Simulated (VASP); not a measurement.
## AlAs (wurtzite): one PBE single-point calculation in two programs

```cif
data_structure
_symmetry_space_group_name_H-M 'P 1'
_symmetry_Int_Tables_number 1
_cell_length_a 4.0070
_cell_length_b 4.0070
_cell_length_c 6.5841
_cell_angle_alpha 90.000
_cell_angle_beta 90.000
_cell_angle_gamma 120.000
_cell_volume 91.55
loop_
_atom_site_label
_atom_site_type_symbol
_atom_site_fract_x
_atom_site_fract_y
_atom_site_fract_z
_atom_site_occupancy
Al1 Al 0.33333 0.66667 0.00026 1
Al2 Al 0.66667 0.33333 0.50026 1
As1 As 0.33333 0.66667 0.37474 1
As2 As 0.66667 0.33333 0.87474 1
```

Each program uses its own PAW datasets. VASP's cell holds 16 valence electrons and the unnamed code's 36. The unnamed code's stress includes a Pulay correction; VASP's doesn't.

Cutoffs: 520 eV in VASP, 420 eV in the unnamed code. k meshes: 12×12×4 and 12×12×4.

```csv
,VASP,unnamed code
gap between bands v and c,1.70 eV,1.71 eV
least direct gap,1.77 eV,1.78 eV
pressure,2.0 GPa,1.9 GPa
```

Band v is the last that the valence electrons fill when counted band by band, and c is the next. Levels in eV from the top of v, the unnamed code:

| point | v−1 | v | c | c+1 |
| --- | --- | --- | --- | --- |
| Γ | 0.00 | 0.00 | 1.78 | 1.99 |
| M | -2.05 | -0.91 | 1.76 | 3.03 |
| K | -2.62 | -2.45 | 2.20 | 5.83 |
| A | -0.54 | -0.54 | 2.54 | 2.54 |
| L | -1.68 | -1.68 | 1.95 | 1.95 |
| H | -1.31 | -1.31 | 2.71 | 2.71 |

VASP:

| point | v−1 | v | c | c+1 |
| --- | --- | --- | --- | --- |
| Γ | 0.00 | 0.00 | 1.77 | 2.00 |
| M | -2.06 | -0.91 | 1.74 | 3.03 |
| K | -2.63 | -2.46 | 2.19 | 5.82 |
| A | -0.54 | -0.54 | 2.54 | 2.54 |
| L | -1.69 | -1.69 | 1.94 | 1.94 |
| H | -1.31 | -1.31 | 2.70 | 2.70 |

Time and hardware: the PBE single point behind this (4 atoms in its input) took 69 s of wall time on one MPI rank of Intel Xeon Platinum 8488C. The command was `mpirun -np 1 vasp_std`. The host was shared with other jobs.
